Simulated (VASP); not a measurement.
# NbN in VASP: relaxation of the atoms with PBEsol

Aim: the relaxation of the atoms of NbN with PBEsol.

Program: VASP 6.6.1. These are calculated values, not measurements. Logs are shortened: lines on timing, memory, paths and dates and some standing lists are left out, and cuts for length are marked.

### 1 Starting point

The cell holds a slab with vacuum, 12 atoms: a = 3.095 Å, b = 3.095 Å, c = 24.944 Å, α = 90.00°, β = 90.00°, γ = 90.00°.

The cell was built by a generator and needn't be a form met in nature.

### 2 Relaxation of the atoms, PBEsol

The input, INCAR:

```
SYSTEM = NbN
ALGO = Normal ; DIPOL = 0.5 0.5 0.500
EDIFF = 1E-6 ; EDIFFG = -0.01
ENCUT = 520 ; GGA = PS
IBRION = 2 ; IDIPOL = 3
ISIF = 2 ; ISMEAR = 1
KPAR = 4 ; LASPH = .True.
LCHARG = .False. ; LDIPOL = .True.
LREAL = .False. ; LWAVE = .False.
NELM = 120 ; NSW = 90
PREC = Accurate ; SIGMA = 0.1
```

The input, KPOINTS:

```
k-points
0
Gamma
  12 12 1
  0 0 0
```

The input, POSCAR:

```
NbN
1.0
    3.0953599700      0.0000000000      0.0000000000
    0.0000000000      3.0953599700      0.0000000000
    0.0000000000      0.0000000000     24.9437500000
Nb N
6 6
Direct
    0.0000000000      0.0000000000      0.2806314200
    0.5000000000      0.5000000000      0.3683788500
    1.0000000000      1.0000000000      0.4561262800
    0.5000000000      0.5000000000      0.5438737200
    1.0000000000      1.0000000000      0.6316211500
    0.5000000000      0.5000000000      0.7193685800
    0.5000000000      0.5000000000      0.2806314200
    0.0000000000      1.0000000000      0.3683788500
    0.5000000000      0.5000000000      0.4561262800
    0.0000000000      1.0000000000      0.5438737200
    0.5000000000      0.5000000000      0.6316211500
    0.0000000000      0.0000000000      0.7193685800
```

Potentials or basis: VASP PAW PBE potentials, release 64 (Nb_sv, N).

Command:

```sh
$ cat potpaw_PBE.64/Nb_sv/POTCAR potpaw_PBE.64/N/POTCAR > POTCAR
$ mpirun -np 4 vasp_std > vasp.out
```

OUTCAR:

```text
SYSTEM = NbN
   EDIFF = 1E-6
   EDIFFG = -0.01
   ENCUT = 520
   GGA = PS
   IBRION = 2
   ISIF = 2
   ISMEAR = 1
   LASPH = .True.
   LREAL = .False.
   NELM = 120
   NSW = 90
   PREC = Accurate

 ion  position               nearest neighbor table
   1  0.000  0.000  0.281-   8 2.19   7 2.19   7 2.19   7 2.19   7 2.19
   2  0.500  0.500  0.368-   7 2.19   9 2.19   8 2.19   8 2.19   8 2.19   8 2.19
   3  0.000  0.000  0.456-   8 2.19   9 2.19   9 2.19   9 2.19   9 2.19  10 2.19
   4  0.500  0.500  0.544-  11 2.19  10 2.19  10 2.19  10 2.19  10 2.19   9 2.19
   5  0.000  0.000  0.632-  10 2.19  12 2.19  11 2.19  11 2.19  11 2.19  11 2.19
   6  0.500  0.500  0.719-  11 2.19  12 2.19  12 2.19  12 2.19  12 2.19
   7  0.500  0.500  0.281-   2 2.19   1 2.19   1 2.19   1 2.19   1 2.19
   8  0.000  0.000  0.368-   1 2.19   3 2.19   2 2.19   2 2.19   2 2.19   2 2.19
   9  0.500  0.500  0.456-   2 2.19   3 2.19   3 2.19   3 2.19   3 2.19   4 2.19
  10  0.000  0.000  0.544-   5 2.19   4 2.19   4 2.19   4 2.19   4 2.19   3 2.19
  11  0.500  0.500  0.632-   4 2.19   6 2.19   5 2.19   5 2.19   5 2.19   5 2.19
  12  0.000  0.000  0.719-   5 2.19   6 2.19   6 2.19   6 2.19   6 2.19

  LATTYP: Found a simple tetragonal cell.
 ALAT       =     3.0953599700
 C/A-ratio  =     8.0584326998

  Lattice vectors:

 A1 = (   3.0953599700,   0.0000000000,   0.0000000000)
 A2 = (   0.0000000000,   3.0953599700,   0.0000000000)
 A3 = (   0.0000000000,   0.0000000000,  24.9437500000)

Analysis of symmetry for initial positions (statically):
=====================================================================
 Subroutine PRICEL returns:
 Original cell was already a primitive cell.

 Routine SETGRP: Setting up the symmetry group for a
 simple tetragonal supercell.

 Subroutine GETGRP returns: Found 16 space group operations
 (whereof  8 operations were pure point group operations)
 out of a pool of 16 trial point group operations.

The static configuration has the point symmetry C_4v.
 The point group associated with its full space group is D_4h.

Analysis of symmetry for dynamics (positions and initial velocities):
=====================================================================
 Subroutine PRICEL returns:
 Original cell was already a primitive cell.

 Routine SETGRP: Setting up the symmetry group for a
 simple tetragonal supercell.

 Subroutine GETGRP returns: Found 16 space group operations
 (whereof  8 operations were pure point group operations)
 out of a pool of 16 trial point group operations.

The dynamic configuration has the point symmetry C_4v.
 The point group associated with its full space group is D_4h.

 Subroutine INISYM returns: Found 16 space group operations
 (whereof  8 operations are pure point group operations),
 and found     1 'primitive' translations

----------------------------------------------------------------------------------------

                                     Primitive cell

  volume of cell :     238.9924

  direct lattice vectors                    reciprocal lattice vectors
     3.095359970  0.000000000  0.000000000     0.323064202  0.000000000  0.000000000
     0.000000000  3.095359970  0.000000000     0.000000000  0.323064202  0.000000000
     0.000000000  0.000000000 24.943750000     0.000000000  0.000000000  0.040090203

  length of vectors
     3.095359970  3.095359970 24.943750000     0.323064202  0.323064202  0.040090203

  position of ions in fractional coordinates (direct lattice)
     0.000000000  0.000000000  0.280631420
     0.500000000  0.500000000  0.368378850
     0.000000000  0.000000000  0.456126280
     0.500000000  0.500000000  0.543873720
     0.000000000  0.000000000  0.631621150
     0.500000000  0.500000000  0.719368580
     0.500000000  0.500000000  0.280631420
     0.000000000  0.000000000  0.368378850
     0.500000000  0.500000000  0.456126280
     0.000000000  0.000000000  0.543873720
     0.500000000  0.500000000  0.631621150
     0.000000000  0.000000000  0.719368580

  ion indices of the primitive-cell ions
   primitive index   ion index
                 1           1
                 2           2
                 3           3
                 4           4
                 5           5
[... 39 lines left out ...]
  0.250000  0.000000  0.000000      4.000000
  0.333333  0.000000  0.000000      4.000000
  0.416667  0.000000  0.000000      4.000000
[... 16 lines left out ...]
  0.333333  0.333333  0.000000      4.000000
  0.416667  0.333333  0.000000      8.000000
 [... further k-points ...]
   k-points           NKPTS =     28   k-points in BZ     NKDIM =     28   number of bands    NBANDS=     64
   number of dos      NEDOS =    301   number of ions     NIONS =     12
   total plane-waves  NPLWV = 110592
   dimension x,y,z NGX =    24 NGY =   24 NGZ =  192
   dimension x,y,z NGXF=    48 NGYF=   48 NGZF=  384
   ions per type =               6   6
   NGX,Y,Z   is equivalent  to a cutoff of  12.89, 12.89, 12.80 a.u.
   NGXF,Y,Z  is equivalent  to a cutoff of  25.78, 25.78, 25.59 a.u.
 SYSTEM =  NbN
   PREC   = accura    normal or accurate (medium, high low for compatibility)
   ISTART =      0    job   : 0-new  1-cont  2-samecut
   ICHARG =      2    charge: 1-file 2-atom 10-const
   ISPIN  =      1    spin polarized calculation?
   LNONCOLLINEAR =      F non collinear calculations
   LSORBIT =      F    spin-orbit coupling
   LASPH  =      T    aspherical Exc in radial PAW
   ENCUT  =  520.0 eV  38.22 Ry    6.18 a.u.   5.76  5.76 46.38*2*pi/ulx,y,z
   NELM   =    120;   NELMIN=  2; NELMDL= -5     # of ELM steps
   EDIFF  = 0.1E-05   stopping-criterion for ELM
   LREAL  =      F    real-space projection
   EDIFFG = -.1E-01   stopping-criterion for IOM
   NSW    =     90    number of steps for IOM
   IBRION =      2    ionic relax: 0-MD 1-quasi-New 2-CG
   NFREE  =      1    steps in history (QN), initial steepest desc. (CG)
   ISIF   =      2    stress and relaxation
   ISYM   =      2    0-nonsym 1-usesym 2-fastsym
   POTIM  = 0.5000    time-step for ionic-motion
   TEBEG  =    0.0;   TEEND  =   0.0 temperature during run
   PSTRESS=    0.0 pullay stress
   NELECT =     108.0000    total number of electrons
   NUPDOWN=      -1.0000    fix difference up-down
   EMIN   =  10.00;   EMAX   =-10.00  energy-range for DOS
   EFERMI =   0.00;   METHOD = LEGACY
   ISMEAR =     1;   SIGMA  =   0.10  broadening in eV -4-tet -1-fermi 0-gaus
   EFERMI_NEDOS =   21; number of points for ismear=-14 and -15
   IALGO  =     38    algorithm
   IMIX   =      4    mixing-type and parameters
     AMIX     =   0.40;   BMIX     =  1.00
     AMIX_MAG =   1.60;   BMIX_MAG =  1.00
  volume/ion in A,a.u.               =      19.92       134.40
  Fermi-wavevector in a.u.,A,eV,Ry     =   1.256285  2.374034 21.473411  1.578251
  Thomas-Fermi vector in A             =   2.390000
   LORBIT       =      0    0 simple, 1 ext, 2 COOP (PROOUT), +10 PAW based schemes
   GGA     = PS    functional components
   LHFCALC =     F    Hartree Fock is set to
   AEXX    =    0.0000 exact exchange contribution
   IVDW    =     0    specifies the selected vdW correction
   LEPSILON=     F    determine dielectric tensor
   LRPA    =     F    only Hartree local field effects (RPA)
 conjugate gradient relaxation of ions
 non-spin polarized calculation
 Methfessel and Paxton  Order N= 1 SIGMA  =   0.10
  energy-cutoff  :      520.00
  volume of cell :      238.99
 maximum number of plane-waves:      6472
 NGX is ok and might be reduce to    24
   NGX = 11   NGY = 11   NGZ = 93

--------------------------------------- Ionic step        1  -------------------------------------------

 number of electron     107.9999993 magnetization

 Free energy of the ion-electron system (eV)
  ---------------------------------------------------
  ext. energy  EPLUGINS =         0.00000000
  ---------------------------------------------------
  free energy    TOTEN  =      -129.18280146 eV

  energy without entropy =     -129.18050395  energy(sigma->0) =     -129.18203563

------------------------ aborting loop because EDIFF is reached ----------------------------------------

  FORCE on cell =-STRESS in cart. coord.  units (eV):
  Direction    XX          YY          ZZ          XY          YZ          ZX
  --------------------------------------------------------------------------------------
  -------------------------------------------------------------------------------------
  Total       -7.0488562     -7.0488562     -3.0418463      0.0000000      0.0000000      0.0000000
  in kB      -47.2547170    -47.2547170    -20.3921859      0.0000000      0.0000000      0.0000000
  external PRESSURE =     -38.3005399 kB  Pullay stress =       0.0000000 kB
[... 119 lines left out ...]
  FREE ENERGIE OF THE ION-ELECTRON SYSTEM (eV)
  ---------------------------------------------------
  free  energy   TOTEN  =      -129.8236938869 eV

  energy  without entropy=     -129.8174271540  energy(sigma->0) =     -129.82160498

 dipolmoment           0.000000      0.000000     -0.000000 electrons x Angstroem

[... ionic steps 4 to 21 ...]

--------------------------------------- Ionic step       22  -------------------------------------------

 number of electron     107.9999993 magnetization

------------------------ aborting loop because EDIFF is reached ----------------------------------------
[... 87 lines left out ...]
--------------------------------------- Ionic step       24  -------------------------------------------

 number of electron     107.9999993 magnetization

 dipolmoment           0.000000      0.000000      0.000000 electrons x Angstroem

 Free energy of the ion-electron system (eV)
  ---------------------------------------------------
  ext. energy  EPLUGINS =         0.00000000
  ---------------------------------------------------
  free energy    TOTEN  =      -130.13706405 eV

  energy without entropy =     -130.13653093  energy(sigma->0) =     -130.13688634

 E-fermi :   5.7341     XC(G=0):  -7.8866

 val. band max:        5.7292147802   @ k =   0.2500   0.0000   0.0000
 cond. band min:       5.7351165131   @ k =   0.5000   0.0833   0.0000
 fundamental gap:      0.0059017329
 Fermi energy:         5.7340967259

 k-point     1 :       0.0000    0.0000    0.0000
  band No.  band energies     occupation
      1     -50.4208      2.00000
      2     -50.2982      2.00000
      3     -50.2896      2.00000
      4     -50.2564      2.00000
      5     -50.1059      2.00000
      6     -50.1045      2.00000
[... 1597 lines left out ...]
     63       8.3327      0.00000
     64       8.4206      0.00000

 [... further k-points ...]

------------------------ aborting loop because EDIFF is reached ----------------------------------------

 vacuum level on the upper side and lower side of the slab       (xc-potential included)        -0.191        -0.191

  FORCE on cell =-STRESS in cart. coord.  units (eV):
  Direction    XX          YY          ZZ          XY          YZ          ZX
  --------------------------------------------------------------------------------------
  -------------------------------------------------------------------------------------
  Total      -10.2194425    -10.2194425     -0.0576442      0.0000000     -0.0000000      0.0000000
  in kB      -68.5099607    -68.5099607     -0.3864399      0.0000000     -0.0000000      0.0000000
  external PRESSURE =     -45.8021204 kB  Pullay stress =       0.0000000 kB
[... 27 lines left out ...]
  FREE ENERGIE OF THE ION-ELECTRON SYSTEM (eV)
  ---------------------------------------------------
  free  energy   TOTEN  =      -130.1370640501 eV

  energy  without entropy=     -130.1365309275  energy(sigma->0) =     -130.13688634

 reached required accuracy - stopping structural energy minimisation

 vacuum level on the upper side and lower side of the slab         8.808         8.808
```

Wall time 17 min (4 MPI ranks of Intel Xeon 6975P-C (Granite Rapids), shared host); peak memory 0.55 GiB.

What came out:

```yaml
Free_energy: -130.1371 eV
Energy_gained_by_relaxing: 79.5 meV/atom
Ionic_steps: 24
Largest_force_after_relaxing: 0.007 eV/Å
Band_gap_on_the_k_mesh: none (metal or under the smearing width)
```

Forces on the atoms (eV/Å):
```
Nb   0.000  0.000 -0.007
Nb   0.000  0.000 -0.003
Nb   0.000  0.000 -0.003
Nb   0.000  0.000  0.003
Nb   0.000  0.000  0.003
Nb   0.000  0.000  0.007
N    0.000  0.000 -0.002
N    0.000  0.000  0.003
N    0.000  0.000  0.003
N    0.000  0.000 -0.003
N    0.000  0.000 -0.003
N    0.000  0.000  0.002
```

The path:
| step | energy change (eV) | largest force (eV/Å) | pressure (GPa) |
| --- | --- | --- | --- |
| 1 | 0.0000 | 2.5523 | -3.83 |
| 2 | -0.6340 | 0.8670 | -2.51 |
| 3 | -0.6409 | 1.0964 | -2.30 |
| 4 | -0.7996 | 0.5940 | -2.86 |
| 5 | -0.8661 | 0.5239 | -3.39 |
| 6 | -0.9215 | 0.2640 | -3.69 |
| 7 | -0.9268 | 0.2935 | -3.78 |
| 8 | -0.9423 | 0.2274 | -3.70 |
| 9 | -0.9424 | 0.2463 | -3.69 |
| 10 | -0.9477 | 0.1497 | -3.96 |
| 11 | -0.9478 | 0.1565 | -3.97 |
| 12 | -0.9513 | 0.1025 | -4.12 |
| 13 | -0.9517 | 0.0929 | -4.20 |
| 14 | -0.9536 | 0.0505 | -4.48 |
| 15 | -0.9536 | 0.0561 | -4.51 |
| 16 | -0.9542 | 0.0147 | -4.56 |
| 17 | -0.9542 | 0.0195 | -4.57 |
| 18 | -0.9542 | 0.0210 | -4.58 |
| 19 | -0.9542 | 0.0188 | -4.58 |
| 20 | -0.9542 | 0.0187 | -4.57 |
| 21 | -0.9543 | 0.0124 | -4.59 |
| 22 | -0.9543 | 0.0118 | -4.59 |
| 23 | -0.9543 | 0.0114 | -4.59 |
| 24 | -0.9543 | 0.0067 | -4.58 |

Final structure:
```xyz
12
Lattice="3.0954 0.0000 0.0000 0.0000 3.0954 0.0000 0.0000 0.0000 24.9438" Properties=species:S:1:pos:R:3 pbc="T T T"
Nb    3.0954    0.0000    7.1163
Nb    1.5477    1.5477    9.0618
Nb    0.0000    0.0000   11.4763
Nb    1.5477    1.5477   13.4674
Nb    0.0000    0.0000   15.8820
Nb    1.5477    1.5477   17.8274
N     1.5477    1.5477    6.7818
N     0.0000    0.0000    9.2163
N     1.5477    1.5477   11.2714
N     0.0000    0.0000   13.6723
N     1.5477    1.5477   15.7274
N     3.0954    3.0954   18.1619
```

Caveat: the PAW data sets were made with another functional, which shifts forces and pressure a little.
